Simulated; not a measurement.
**Kick test of a cell of TiSi**

It was reached by relaxing an invented guess, and it needn't be the stable form of this composition.

Method: DFT PBE, scalar-relativistic, plane waves, PAW. Settings: cutoff 420 eV, Γ-centred mesh 6×8×6 on the computed 8-atom cell, Gaussian smearing of 0.10 eV; no spin polarisation.

The cell below (8 atoms, space group Pnma (No. 62)) is relaxed within its symmetry.

```
Ti Si
1.0
     6.53501    0.00000    0.00000
     0.00000    3.64786    0.00000
     0.00000    0.00000    5.00811
Ti Si
4 4
Direct
  0.82387 0.75000 0.87119
  0.17613 0.25000 0.12881
  0.67613 0.25000 0.37119
  0.32387 0.75000 0.62881
  0.95607 0.75000 0.35400
  0.04393 0.25000 0.64600
  0.45607 0.75000 0.14600
  0.54393 0.25000 0.85400
```

For the test it was strained at random (σ = 1.5 % a component), the atoms were moved at random (σ = 0.10 Å), and all was relaxed again on a coarse 6×4×4 mesh (in the run’s order of axes) with 0.20 eV smearing, with no symmetry imposed.

Question: Does it come back?

Answer: It returns, within 1 meV/atom of the unmoved cell on that mesh and with the same symmetry when read at 0.1 Å. No instability shows in this cell; modes of other wave vectors, which need another repeat, aren't tested.

Wall times with 8 atoms in the input, where recorded: PBE single point, 8.6 s; PBE cell relaxation (2 runs), 1.8 to 2 min each. They ran on one thread of Intel Xeon at 2.7 GHz. The times give a sense of scale, and aren't a controlled comparison. The hosts were shared, and the program was a development build.
